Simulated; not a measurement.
## Two states of CoCl2

```
Co Cl
1.0
     5.77967    0.00000    0.00000
     0.00000    5.77967    0.00000
     0.00000    0.00000    3.79928
Co Cl
2 4
Cartesian
  0.0000 0.0000 0.0000
  2.8898 2.8898 1.8996
  1.7570 1.7570 0.0000
  4.0227 4.0227 0.0000
  4.6469 1.1328 1.8996
  1.1328 4.6469 1.8996
```

The numbers come from plane-wave PAW DFT: PBE, with U_eff = 3.54 eV on Co d (all-electron-ortho-atomic projectors), 420 eV, 4×4×6 Γ-centred k points, fermi-dirac occupations (width 0.0667 eV). Nothing was relaxed.

State A: Co1 up, Co2 up (collinear spin). State B: Co1 up, Co2 down (collinear spin).

**Question.** Compare the two self-consistent states.

**Answer.** State B is lower by 11.4 meV an atom at zero smearing.

```tsv
state	free energy (meV/atom)	largest moment in a small sphere (μB)	net moment (μB/cell)	gap on mesh (eV)	pressure (GPa)	largest force (eV/Å)
A	11.4	2.67	6.00	2.10	-0.5	0.09
B	0.0	2.63	0.00	2.55	-0.8	0.09
```

Origin: a known structure type with other elements, at an estimated volume, so it need not be a known compound. Caveats: gaps of Fe, Co and Ni magnets come out low on these datasets.

Timing: of two timed runs behind this (inputs of 6 atoms), the shorter took 60 s of wall time and the longer 73 s, on one thread (processor not recorded). The program was a development build.
